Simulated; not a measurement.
A plane-wave DFT run (scalar-relativistic PAW potentials unless the input names others): input and command.

```yaml
crystal:
  lattice:
    - [0.0, 4.0995213835, 4.0995213835]
    - [4.0995213835, 0.0, 4.0995213835]
    - [4.0995213835, 4.0995213835, 0.0]
  atoms:
    - { symbol: K, position: [0.5, 0.5, 0.5], spin: 2.0 }
    - { symbol: K, position: [0.25, 0.25, 0.25] }
    - { symbol: K, position: [0.75, 0.75, 0.75] }
    - { symbol: As, position: [0.0, 0.0, 0.0] }
basis:
  ecutwfc: 420
kpoints:
  mp_grid: { grid: [8, 8, 8] }
hamiltonian:
  xc: pbe
scf:
  occupations: { method: gaussian, width: 0.02 }
  max_iter: 75
output:
  forces: true
  eigenvalues: true
  stress: true
```

```bash
dft run input.yaml --threads 1 --pin off --max-ram 2560MiB --backend cpu --events-out ev --progress --plain --runs-dir out
```

Question: What is wrong with this input?

Answer: The program refuses it, because of a moment without spin polarisation (crystal.atoms[0].spin: not typed → 2.0). Without that key it is accepted.

Abridged log:
```
Error: inconsistent input (magnetization.spin_polarized): false but per-atom `spin:`, `per_species`, `initial_magnetization`, `magnetic_field`, or `spin_locking` is set
```